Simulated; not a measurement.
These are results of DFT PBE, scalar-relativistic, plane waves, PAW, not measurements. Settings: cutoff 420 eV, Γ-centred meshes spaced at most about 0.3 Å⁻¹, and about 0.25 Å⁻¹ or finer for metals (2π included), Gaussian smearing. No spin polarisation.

All energies are static (0 K, no zero-point motion).

**Question.** Order these relaxed structures of B3C by energy, lowest first, with the energy over the lowest of them.
1.

```cif
data_structure
_symmetry_space_group_name_H-M 'R-3m:H'
_symmetry_Int_Tables_number 166
_cell_length_a 4.0732
_cell_length_b 4.0732
_cell_length_c 14.0392
_cell_angle_alpha 90.000
_cell_angle_beta 90.000
_cell_angle_gamma 120.000
_cell_volume 201.72
loop_
_atom_site_label
_atom_site_type_symbol
_atom_site_symmetry_multiplicity
_atom_site_Wyckoff_symbol
_atom_site_fract_x
_atom_site_fract_y
_atom_site_fract_z
_atom_site_occupancy
B1 B 18 h 0.29018 0.14509 0.94679 1
C1 C 6 c 0.66667 0.33333 0.77935 1
```

2.

```cif
data_structure
_symmetry_space_group_name_H-M 'R-3m:H'
_symmetry_Int_Tables_number 166
_cell_length_a 5.6966
_cell_length_b 5.6966
_cell_length_c 13.1644
_cell_angle_alpha 90.000
_cell_angle_beta 90.000
_cell_angle_gamma 120.000
_cell_volume 369.96
loop_
_atom_site_label
_atom_site_type_symbol
_atom_site_symmetry_multiplicity
_atom_site_Wyckoff_symbol
_atom_site_fract_x
_atom_site_fract_y
_atom_site_fract_z
_atom_site_occupancy
B1 B 18 h 0.00180 0.50090 0.31655 1
B2 B 18 h 0.22641 0.45282 0.78098 1
C1 C 6 c 0.33333 0.66667 0.11971 1
C2 C 6 c 0.33333 0.66667 0.31463 1
```

**Answer.** 1 (0 meV/atom), 2 (37 meV/atom). Forms: cell 1 R-3m; cell 2 R-3m. Counting B atoms around C (those within 1.25 times the shortest such distance or 1.15 times the sum of covalent radii; the shortest distance is added where it is long for a bond; a slash parts the counts of unlike sites): cell 1 has C 3; cell 2 has C 3/3 from 2.1 Å. Cell 1 holds B–B units of three or more atoms (shortest 1.77 Å) and C–C pairs (shortest 1.52 Å); cell 2 holds B–B bonds in all directions (shortest 1.71 Å) and C–C units of three or more atoms (shortest 1.24 Å). Both come from invented guesses. Even the lowest of the cells shown lies +0.30 eV/atom against the elements.

Cells relaxed within their symmetry can be saddle points. Some structure types and database cells were kept out of the candidates from the start, so a known form may be missing.
